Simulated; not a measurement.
Input

```yaml
crystal:
  lattice:
    - [0.0, 2.0090645736, 2.0090645736]
    - [2.0090645736, 0.0, 2.0090645736]
    - [2.0090645736, 2.0090645736, 0.0]
  atoms:
    - { symbol: W, position: [0.0, 0.0, 0.0] }
hamiltonian:
  xc: r2scan
  pseudopotentials:
    kind: paw
    paw:
      W: "pseudopotentials/W.paw"
basis:
  ecutwfc: 500
  fft_grid_basis: typed
kpoints:
  mp_grid: { grid: [7, 7, 7], shift: [0, 0, 0] }
magnetization:
  spin_polarized: false
scf:
  occupations: { method: fermi_dirac, width: 0.1 }
```

and its output:

```
Engine: dft, aarch64-unknown-linux-gnu
Pseudopotentials: kind: paw
Pseudopotential: W, paw, valence charge 14, recommended cutoff 500 eV (meta_gga) 
Functional definition: r2SCAN
  parameter k0 = 0.174
  parameter k1 = 0.065
  parameter a1 = 4.9479
  exchange = r2scan_x(k0 = k0, k1 = k1, a1 = a1)
  correlation = r2scan_c
Crystal: 1 atoms, lattice volume = 16.219 Å³
Basis set: ecut = 500 eV, 411 PW (Γ), exchange–correlation on 96×96×96 points (64 copies of the dense FFT grid, shifted against one another)
Bands: 11, of which v1, the nominal top of the filled ones, is band 7 counted from 1 (6 counted from 0)
Symmetry: 48 space group operations
Space group: Fm-3m (ITA 225), of the structure as read, at distance tolerance 2.5e-5 Å
k-points: 20 of 343
Non-local potential: W, projectors of the file, l = 0: 3, l = 1: 2, l = 2: 2, l = 3: 1
PAW form: soft (Blöchl's): semilocal exchange-correlation on the pseudo side does not see the compensation charge
PAW frozen core: W, regenerated for the run's functional (the file was generated under x = pbe(κ = 0.804, μ = 0.2195149727645171), c = pbe(β = 0.06672455060314922))
PAW one-centre angular grid: W, 590 points (default); XC on 160 Gauss nodes
Initial density: superposition of atomic densities (neutral atoms: chi_scale 0, normalization atom), corrected by the library's trained network
Initial wavefunctions: pseudopotential atomic-orbital guess
Functional: x = r2scan, c = r2scan; τ floored in thin density (d = 2e-4 eV/Å³)
SCF iter   1: F=—  HF=-10396.722376 eV  |F-HF|=—  |Δ(HF+E_count)|=         —  Δρ=5.96e-3  dr2=2.45e-3  dr2_τ=4.46e-2  ethr=1.77e-3  ⟨swp⟩=5.1  Hψ=1338  notcnv=0
SCF iter   2: F=—  HF=-10396.736256 eV  |F-HF|=—  |Δ(HF+E_count)|=   1.39e-2  Δρ=3.25e-3  dr2=5.10e-4  dr2_τ=9.17e-5  ethr=1.75e-5  ⟨swp⟩=2.4  Hψ=482  notcnv=0
SCF iter   3: F=—  HF=-10396.736728 eV  |F-HF|=—  |Δ(HF+E_count)|=   4.72e-4  Δρ=9.96e-4  dr2=4.72e-5  dr2_τ=1.88e-5  ethr=3.64e-6  ⟨swp⟩=2.5  Hψ=294  notcnv=0
SCF iter   4: F=—  HF=-10396.736766 eV  |F-HF|=—  |Δ(HF+E_count)|=   3.78e-5  Δρ=4.94e-5  dr2=1.73e-7  dr2_τ=1.02e-7  ethr=3.37e-7  ⟨swp⟩=2.8  Hψ=342  notcnv=0
iter 5 did not close the SCF: its close was put off for the readings that it lacked (scf_convergence_deferred on its scf_iter line)
SCF iter   5: F=-10396.736766 eV  HF=-10396.736766 eV  |F-HF|=1.51e-8  |Δ(HF+E_count)|=   4.36e-8  Δρ=1.49e-5  dr2=1.19e-8  dr2_τ=4.58e-9  ethr=1.23e-9  ⟨swp⟩=2.5  Hψ=365  notcnv=0
SCF iter   6: F=-10396.736766 eV  HF=-10396.736766 eV  |F-HF|=4.75e-10  |Δ(HF+E_count)|=   1.72e-8  Δρ=2.97e-6  dr2=4.86e-10  dr2_τ=1.07e-10  ethr=8.53e-11  ⟨swp⟩=1.0  Hψ=675  notcnv=0
SCF 1 converged in 6 iterations: F = -10396.736766 eV  dr2 = 4.86e-10
SCF converged after 6 iterations
Free energy (F): -10396.736766 eV
Harris-Foulkes:  -10396.736766 eV  (|F-HF|=4.75e-10)
Internal energy: -10396.692678 eV  (E = F + TS)
E sigma→0 (E₀):  -10396.714722 eV
Entropy (-TS):   -0.044088 eV (-44.088 meV/atom)
Fermi energy:    21.363475 eV
--- Per-component energies (eV) ---
  E_band       = -102.664966
  E_kinetic    = 450.192371
  E_local      = -616.115674  (includes V_loc(G=0)·N_el)
  E_nonlocal   = 1.274920
  E_hartree    = 220.554246
  E_xc         = -248.701703
  E_vxc        = -259.461100  (∫ρ·V_xc dr)
  E_paw        = -8593.107221  (= ΣΔE_a)
  E_vpaw       = -133.086578  (= ΣTr[D̂ρ^β])
  E_aug_tail   = -0.000048  (compensation charges beyond the density's cutoff)
  E_vtau       = 13.422629  (kinetic-family band-sum trace: ∫τ·v_τ [+ j·A + Jᵃ·Aᵃ] dr)
  E_ewald      = -1610.201621
  E_core_change = -0.587949  (= ΣΔE_core)
  E_smearing   = -0.044088  (= −TS)
  E_closure    = 0.000000  (closes the sum)
  Σ components = -10396.736766   (vs F -10396.736766, Δ=0.00e0)
```

Command:

```sh
dft run input.yaml --threads 4 --pin off --max-ram 8192MiB --backend cpu --events-out ev --progress --plain --runs-dir out
```

On 4 threads of Arm Neoverse V1 (shared host) this took about 0.48 s of wall time and 1.1 s of CPU time, with 0.29 GiB at the peak.
